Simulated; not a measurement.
Theory: DFT PBE, scalar-relativistic, plane waves, PAW. Settings: cutoff 420 eV, Γ-centred meshes spaced at most about 0.3 Å⁻¹ (2π included), Gaussian smearing. No spin polarisation.

All energies are static (0 K, no zero-point motion).

Compare these two cells of Be3CdSe4, each relaxed at this level.

A.

```cif
data_structure
_symmetry_space_group_name_H-M 'P-43m'
_symmetry_Int_Tables_number 215
_cell_length_a 5.4448
_cell_length_b 5.4448
_cell_length_c 5.4448
_cell_angle_alpha 90.000
_cell_angle_beta 90.000
_cell_angle_gamma 90.000
_cell_volume 161.42
loop_
_atom_site_label
_atom_site_type_symbol
_atom_site_symmetry_multiplicity
_atom_site_Wyckoff_symbol
_atom_site_fract_x
_atom_site_fract_y
_atom_site_fract_z
_atom_site_occupancy
Be1 Be 3 c 0.50000 0.50000 0.00000 1
Cd1 Cd 1 a 0.00000 0.00000 0.00000 1
Se1 Se 4 e 0.27260 0.27260 0.72740 1
```

B.

```cif
data_structure
_symmetry_space_group_name_H-M 'I-42m'
_symmetry_Int_Tables_number 121
_cell_length_a 5.4559
_cell_length_b 5.4559
_cell_length_c 10.7345
_cell_angle_alpha 90.000
_cell_angle_beta 90.000
_cell_angle_gamma 90.000
_cell_volume 319.53
loop_
_atom_site_label
_atom_site_type_symbol
_atom_site_symmetry_multiplicity
_atom_site_Wyckoff_symbol
_atom_site_fract_x
_atom_site_fract_y
_atom_site_fract_z
_atom_site_occupancy
Be1 Be 2 b 0.50000 0.50000 0.00000 1
Be2 Be 4 d 0.00000 0.50000 0.25000 1
Cd1 Cd 2 a 0.00000 0.00000 0.00000 1
Se1 Se 8 i 0.72106 0.27894 0.13693 1
```

Task: Which would you expect to be lower, and how large is the difference?

Result: B is lower, by 33 meV/atom. A has Be and Cd ordered on zinc blende sites, space group P-43m (No. 215), 20.2 Å³/atom and a gap of 2.61 eV on its mesh; B has Be and Cd ordered on zinc blende sites, space group I-42m (No. 121), 20.0 Å³/atom and a gap of 2.61 eV. In A, around Be lie 4 Se at 2.30 Å; Cd is surrounded by 4 Se at 2.57 Å; Se has 3 Be at 2.30 Å and 1 Cd at 2.57 Å. In B, Be on a site of symmetry -42m has 4 Se at 2.25 Å; Cd is surrounded by 4 Se at 2.61 Å; Se has 3 Be at 2.25–2.29 Å and 1 Cd at 2.61 Å; 1 more site not described. Both come from invented guesses. The lowest form computed isn't among them: it has Be and Cd ordered on wurtzite sites, space group Pmn2_1 (No. 31), 19.9 Å³/atom and lies 13 meV/atom below the best shown.

Kohn–Sham gaps at this level usually fall short of measured ones. Cells relaxed within their symmetry can be saddle points. Some types were kept out of the candidates beforehand, so the set may lack a known form.
